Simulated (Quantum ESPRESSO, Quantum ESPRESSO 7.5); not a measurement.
**stanene, 1 layer: a series in the field along the normal**

Wanted: a table for stanene, 1 layer against the field along the normal, and what can be fitted to it.

Main program and level: Quantum ESPRESSO 7.5; plane-wave DFT, PBE, PseudoDojo fully relativistic norm-conserving pseudopotentials (geometry by pw.x at PBE-D3(BJ), GBRV ultrasoft).

## 1. Set-up

The cell holds 2 atoms: 2 Sn. Its edges and angles: a = 4.670 Å, b = 4.670 Å, c = 17.850 Å, α = 90.0°, β = 90.0°, γ = 120.0°. It derives from Sn. Vacuum lies along c.

Set-up: Cell and atoms are relaxed without a field with a D3(BJ) correction and then held. Sawtooth field with dipole correction, 17 Å of vacuum in the starting cell, Fermi-Dirac smearing of 0.002 Ry; bands along a path at each field. Spin-orbit coupling with fully relativistic files.

Members -0.1, 0.2 and -0.2 took the same steps and show in the table alone.

## 2. Relaxing cell and ions of the reference

What the set-up leaves free in this member is relaxed.

Input file ref.relax.in:

```
&control
  prefix = 'ref.relax'
  outdir = './out'
  pseudo_dir = './pseudo'
  nstep = 80
  forc_conv_thr = 0.0004
  calculation = 'vc-relax'
  etot_conv_thr = 1e-06
/
&system
  ibrav = 0
  nat = 2
  ntyp = 1
  ecutwfc = 50
  ecutrho = 250
  vdw_corr = 'grimme-d3'
  dftd3_version = 4
  occupations = 'smearing'
  smearing = 'fd'
  degauss = 0.004
/
&electrons
  conv_thr = 1e-09
  mixing_beta = 0.4
  electron_maxstep = 120
  mixing_mode = 'plain'
/
&ions
/
&cell
  cell_dofree = '2Dxy'
  press_conv_thr = 0.3
/
ATOMIC_SPECIES
  Sn  118.7100  sn_pbe_v1.4.uspp.F.UPF
CELL_PARAMETERS angstrom
  4.67000000000000 0.00000000000000 0.00000000000000
  -2.33500000000000 4.04433863567333 0.00000000000000
  0.00000000000000 0.00000000000000 17.85000000000000
ATOMIC_POSITIONS crystal
  Sn  0.666666666700 0.333333333300 0.476190476190
  Sn  0.333333333300 0.666666666700 0.523809523810
K_POINTS automatic
  6 6 1 0 0 0
```

Started as:

```
$ OMP_NUM_THREADS=1 mpirun -n 4 pw.x -nk 2 -in ref.relax.in > ref.relax.out
```

The log of the run:

```text
Program PWSCF v.7.5 starts
[citation notice left out]

     Parallel version (MPI & OpenMP), running on       4 processor cores
     Number of MPI processes:                 4
     Threads/MPI process:                     1

     MPI processes distributed on     1 nodes
[...]
Current dimensions of program PWSCF are:
     Max number of different atomic species (ntypx) = 10
     Max number of k-points (npk) =  40000
     Max angular momentum in pseudopotentials (lmaxx) =  4
     Message from routine setup:
     using ibrav=0 with symmetry is DISCOURAGED, use correct ibrav instead

     K-points division:     npool     =       2
     R & G space division:  proc/nbgrp/npool/nimage =       2
     Subspace diagonalization in iterative solution of the eigenvalue problem:
     a serial algorithm will be used

     Parallelization info
     --------------------
     sticks:   dense  smooth     PW     G-vecs:    dense   smooth      PW
     Min         672     534    156                75942    54368    8308
     Max         673     535    157                75955    54383    8309
     Sum        1345    1069    313               151897   108751   16617

     Using Slab Decomposition

     bravais-lattice index     =            0
     lattice parameter (alat)  =       8.8250  a.u.
     unit-cell volume          =    2275.0933 (a.u.)^3
     number of atoms/cell      =            2
     number of atomic types    =            1
     number of electrons       =        28.00
     number of Kohn-Sham states=           18
     kinetic-energy cutoff     =      50.0000  Ry
     charge density cutoff     =     250.0000  Ry
     scf convergence threshold =      1.0E-09
     mixing beta               =       0.4000
     number of iterations used =            8  plain     mixing
     energy convergence thresh.=      1.0E-06
     force convergence thresh. =      4.0E-04
     press convergence thresh. =      3.0E-01
     Exchange-correlation=  SLA  PW   PBX  PBC
                           (   1   4   3   4   0   0   0)
     nstep                     =           80

     celldm(1)=   8.825021  celldm(2)=   0.000000  celldm(3)=   0.000000
     celldm(4)=   0.000000  celldm(5)=   0.000000  celldm(6)=   0.000000

     crystal axes: (cart. coord. in units of alat)
               a(1) = (   1.000000   0.000000   0.000000 )
               a(2) = (  -0.500000   0.866025   0.000000 )
               a(3) = (   0.000000   0.000000   3.822270 )

     reciprocal axes: (cart. coord. in units 2 pi/alat)
               b(1) = (  1.000000  0.577350 -0.000000 )
               b(2) = (  0.000000  1.154701  0.000000 )
               b(3) = (  0.000000 -0.000000  0.261625 )

     PseudoPot. # 1 for Sn read from file:
     ./pseudo/sn_pbe_v1.4.uspp.F.UPF
     Pseudo is Ultrasoft + core correction, Zval = 14.0
     Generated by new atomic code, or converted to UPF format
     Using radial grid of  891 points,  6 beta functions with:
                l(1) =   0
                l(2) =   0
                l(3) =   1
                l(4) =   1
                l(5) =   2
                l(6) =   2
     Q(r) pseudized with  8 coefficients,  rinner =    1.350   1.350   1.350
                                                       1.350   1.350

     atomic species   valence    mass     pseudopotential
     Sn               14.00   118.71000     Sn( 1.00)

     12 Sym. Ops., with inversion, found

   Cartesian axes

     site n.     atom                  positions (alat units)
         1        Sn     tau(   1) = (   0.5000000   0.2886751   1.8201285  )
         2        Sn     tau(   2) = (  -0.0000000   0.5773503   2.0021413  )

     --------------------------------------------
     DFT-D3 Dispersion Correction (3-body terms):
     --------------------------------------------
       Reference C6 values for interpolation:

         atom   Coordination number   C6
         Sn         0.000          1255.14
         Sn         0.951          1084.09
         Sn         1.950          1010.83
         Sn         2.926           818.29
         Sn         3.912           672.20

       Values used:

         atom   Coordination number  R0_AB[au]  C6      C8
         Sn         2.936            3.957    818.53 102734.96
         Sn         2.936            3.957    818.53 102734.96

         Molecular C6 ( Ry / a.u.^6 ) =      3274.13

     number of k points=     7  Fermi-Dirac smearing, width (Ry)=  0.0040
                       cart. coord. in units 2pi/alat
        k(    1) = (   0.0000000   0.0000000   0.0000000), wk =   0.0555556
        k(    2) = (   0.0000000   0.1924501   0.0000000), wk =   0.3333333
        k(    3) = (   0.0000000   0.3849002   0.0000000), wk =   0.3333333
        k(    4) = (   0.0000000  -0.5773503   0.0000000), wk =   0.1666667
        k(    5) = (   0.1666667   0.2886751   0.0000000), wk =   0.3333333
        k(    6) = (   0.1666667   0.4811252   0.0000000), wk =   0.6666667
        k(    7) = (   0.3333333   0.5773503   0.0000000), wk =   0.1111111

     Dense  grid:   151897 G-vectors     FFT dimensions: (  45,  45, 180)

     Smooth grid:   108751 G-vectors     FFT dimensions: (  40,  40, 160)

     Estimated max dynamical RAM per process >     176.27 MB

     Estimated total dynamical RAM >     668.00 MB

     Check: negative core charge=   -0.000002

     Initial potential from superposition of free atoms

     starting charge      25.9999, renormalised to      28.0000

     negative rho (up, down):  4.198E-04 0.000E+00
     Starting wfcs are   18 randomized atomic wfcs

     total cpu time spent up to now is        0.8 secs

     per-process dynamical memory:    60.2 Mb

     Self-consistent Calculation

     iteration #  1     ecut=    50.00 Ry     beta= 0.40
     Davidson diagonalization with overlap
     ethr =  1.00E-02,  avg # of iterations =  6.3

     negative rho (up, down):  3.484E-04 0.000E+00

     total cpu time spent up to now is        2.2 secs

     total energy              =    -318.24366060 Ry
     estimated scf accuracy    <       2.22786628 Ry

     iteration #  2     ecut=    50.00 Ry     beta= 0.40
[...]
negative rho (up, down):  3.567E-04 0.000E+00

[...]
total energy              =    -318.35156945 Ry
     estimated scf accuracy    <       0.18952215 Ry

     iteration #  3     ecut=    50.00 Ry     beta= 0.40
[...]
negative rho (up, down):  4.477E-04 0.000E+00

[...]
total energy              =    -318.43832163 Ry
     estimated scf accuracy    <       0.01685805 Ry

[...]
Self-consistent Calculation

     iteration #  1     ecut=    50.00 Ry     beta= 0.40
     Davidson diagonalization with overlap
     ethr =  1.00E-06,  avg # of iterations =  3.0

     Threshold (ethr) on eigenvalues was too large:
     Diagonalizing with lowered threshold

     Davidson diagonalization with overlap
     ethr =  1.23E-09,  avg # of iterations =  7.0

     negative rho (up, down):  5.208E-04 0.000E+00

     total cpu time spent up to now is       28.9 secs

     total energy              =    -318.44679705 Ry
     estimated scf accuracy    <       0.00000029 Ry

[...]
iteration #  6     ecut=    50.00 Ry     beta= 0.40
[...]
negative rho (up, down):  5.217E-04 0.000E+00

[...]
End of self-consistent calculation

[...]
the Fermi energy is    -1.8463 ev

!    total energy              =    -318.44679707 Ry
     estimated scf accuracy    <          1.0E-11 Ry
     smearing contrib. (-TS)   =      -0.00065698 Ry
     internal energy E=F+TS    =    -318.44614008 Ry

     The total energy is F=E-TS. E is the sum of the following terms:
     one-electron contribution =    -765.42884195 Ry
     hartree contribution      =     390.40716710 Ry
     xc contribution           =     -85.86653595 Ry
     ewald contribution        =     142.46538204 Ry
     DFT-D3 Dispersion         =      -0.02331132 Ry

     convergence has been achieved in   6 iterations

     negative rho (up, down):  5.217E-04 0.000E+00

     Forces acting on atoms (cartesian axes, Ry/au):

     atom    1 type  1   force =     0.00000000    0.00000000   -0.00083962
     atom    2 type  1   force =     0.00000000    0.00000000    0.00083962

     Total force =     0.001187     Total SCF correction =     0.000024

     Computing stress (Cartesian axis) and pressure

     negative rho (up, down):  5.217E-04 0.000E+00
          total   stress  (Ry/bohr**3)                   (kbar)     P=       -4.32
  -0.00003176   0.00000000   0.00000000           -4.67        0.00        0.00
   0.00000000  -0.00003176   0.00000000            0.00       -4.67        0.00
  -0.00000000  -0.00000000  -0.00002468           -0.00       -0.00       -3.63

     Energy error            =      1.4E-04 Ry
     Gradient error          =      8.4E-04 Ry/Bohr
     Cell gradient error     =      4.7E+00 kbar

     number of scf cycles    =   3
     number of bfgs steps    =   2

     enthalpy           old  =    -318.4466526209 Ry
     enthalpy           new  =    -318.4467970664 Ry

     CASE: enthalpy          _new < enthalpy          _old

     new trust radius        =       0.0138452084 bohr
     new conv_thr            =            2.1E-11 Ry

     new unit-cell volume =   2260.10925 a.u.^3 (   334.91364 Ang^3 )
     density =      1.17715 g/cm^3

CELL_PARAMETERS (angstrom)
   4.654595979   0.000000000   0.000000000
  -2.327297990   4.030998362   0.000000000
   0.000000000   0.000000000  17.850000000

ATOMIC_POSITIONS (crystal)
Sn               0.6666666667        0.3333333333        0.4761138599
Sn               0.3333333333        0.6666666667        0.5238861401

[...]
NEW-OLD atomic charge density approx. for the potential
     New effective cutoffs (rho, wfc):  251.47   50.33

     Check: negative core charge=   -0.000002

     negative rho (up, down):  5.101E-04 0.000E+00

     total cpu time spent up to now is       36.6 secs

     per-process dynamical memory:    68.5 Mb

[...]
!    total energy              =    -318.44700100 Ry
[...]
Total force =     0.001486     Total SCF correction =     0.000032
[...]
number of bfgs steps    =   3
[...]
new trust radius        =       0.0207678126 bohr
[...]
!    total energy              =    -318.44727834 Ry
[...]
Total force =     0.001914     Total SCF correction =     0.000008
[...]
number of bfgs steps    =   4
[...]
new trust radius        =       0.0311517189 bohr
[...]
!    total energy              =    -318.44762903 Ry
[...]
Total force =     0.002484     Total SCF correction =     0.000018
[...]
number of bfgs steps    =   5
[...]
new trust radius        =       0.0467275784 bohr
[...]
!    total energy              =    -318.44800711 Ry
[...]
Total force =     0.003314     Total SCF correction =     0.000008
[...]
number of bfgs steps    =   6
[...]
new trust radius        =       0.0700913676 bohr
[...]
!    total energy              =    -318.44824194 Ry
[...]
Total force =     0.004883     Total SCF correction =     0.000004
[...]
number of bfgs steps    =   7
[...]
new trust radius        =       0.0070488023 bohr
[...]
!    total energy              =    -318.44826776 Ry
[...]
Total force =     0.004689     Total SCF correction =     0.000010
[...]
number of bfgs steps    =   8
[...]
WARNING: bfgs curvature condition failed, Theta= 0.915
     new trust radius        =       0.0077536825 bohr
[...]
!    total energy              =    -318.44830641 Ry
[...]
Total force =     0.004229     Total SCF correction =     0.000018
[...]
number of bfgs steps    =   9
[...]
new trust radius        =       0.0116305237 bohr
[...]
!    total energy              =    -318.44835857 Ry
[...]
Total force =     0.003467     Total SCF correction =     0.000045
[...]
number of bfgs steps    =  10
[...]
new trust radius        =       0.0174457856 bohr
[...]
!    total energy              =    -318.44841865 Ry
[...]
Total force =     0.002328     Total SCF correction =     0.000015
[...]
number of bfgs steps    =  11
[...]
new trust radius        =       0.0261686784 bohr
[...]
!    total energy              =    -318.44846853 Ry
[...]
Total force =     0.000751     Total SCF correction =     0.000002
[...]
number of bfgs steps    =  12
[...]
new trust radius        =       0.0153597674 bohr
[...]
!    total energy              =    -318.44847432 Ry
[...]
Total force =     0.000253     Total SCF correction =     0.000004
[...]
number of bfgs steps    =  13
[...]
new trust radius        =       0.0035044815 bohr
[...]
!    total energy              =    -318.44847474 Ry
[...]
Total force =     0.000013     Total SCF correction =     0.000000
[...]
Self-consistent Calculation

     iteration #  1     ecut=    50.00 Ry     beta= 0.40
     Davidson diagonalization with overlap
     c_bands:  4 eigenvalues not converged
     c_bands:  4 eigenvalues not converged
     c_bands:  3 eigenvalues not converged
     c_bands:  2 eigenvalues not converged
     ethr =  1.00E-06,  avg # of iterations = 20.0

     negative rho (up, down):  1.643E-05 0.000E+00

     total cpu time spent up to now is      185.2 secs

     total energy              =    -317.94581336 Ry
     estimated scf accuracy    <       2.77095994 Ry

[...]
iteration # 10     ecut=    50.00 Ry     beta= 0.40
[...]
[key lines of the parts left out:]
total energy              =    -318.44552694 Ry
the Fermi energy is    -1.7266 ev
convergence has been achieved in   7 iterations
```

The job ended after 3.4 min (4 MPI ranks of Arm Neoverse V1, shared host; peak memory 0.83 GiB).

The steps of the relaxation:

| step | energy less that of the first step (eV) | largest force (eV/Å) | volume (Å³) |
| --- | --- | --- | --- |
| 1 | 0.0000 | 0.0133 | 337.13 |
| 2 | -0.0019 | 0.0206 | 336.54 |
| 3 | -0.0038 | 0.0216 | 335.89 |
| 4 | -0.0066 | 0.0270 | 334.91 |
| 5 | -0.0104 | 0.0348 | 333.45 |
| 6 | -0.0151 | 0.0452 | 331.27 |
| 7 | -0.0203 | 0.0602 | 328.00 |
| 8 | -0.0235 | 0.0888 | 323.13 |
| 9 | -0.0238 | 0.0853 | 322.64 |
| 10 | -0.0244 | 0.0769 | 322.15 |
| 11 | -0.0251 | 0.0630 | 321.61 |
| 12 | -0.0259 | 0.0423 | 320.88 |
| 13 | -0.0266 | 0.0137 | 319.65 |
| 14 | -0.0266 | 0.0046 | 318.81 |
| 15 | -0.0267 | 0.0002 | 318.98 |
| 16 | 0.0135 | 0.0003 | 318.98 |

| cell as run | before | after | change |
| --- | --- | --- | --- |
| a (Å) | 4.670 | 4.543 | -2.7 % |
| b (Å) | 4.670 | 4.543 | -2.7 % |

The atoms that moved most (Å, along periodic axes as changes of fractional coordinates times the final cell, across vacuum about the mean position):

```
atom     dx     dy      dz  length
 Sn1  0.000  0.000  -0.059   0.059
 Sn2  0.000  0.000   0.059   0.059
```

The relaxed structure:

```
CELL_PARAMETERS angstrom
4.54255 0.00000 0.00000
-2.27128 3.93396 0.00000
0.00000 0.00000 17.85000
ATOMIC_POSITIONS crystal
Sn 0.66667 0.33333 0.47289
Sn 0.33333 0.66667 0.52711
```

 The last row is no step: it is a fresh SCF in the final cell with a new plane-wave basis, +40 meV from the row before, a sign that the cell is biased by the basis (Pulay stress).

Read from the output:

```
free energy             : -4332.6721 eV
energy at zero smearing : -4332.6673 eV
Fermi energy            : -1.726 eV
```

[end of part 1 of 4]

[Logs are printed without paths, hosts, clocks, repeated set-up lines and the standing remarks that a program may print on its own settings, such as how far it seeks lower states.]

[Hosts, paths, dates, database ids (printed as entryN), source tags and the programs' standing remarks are cut or masked in the printed files.]

[Maps of the electrostatic potential energy from the unnamed code leave out the sawtooth potential of an applied field or a dipole correction, so their vacuum need not be flat; planar profiles and work functions include it.]
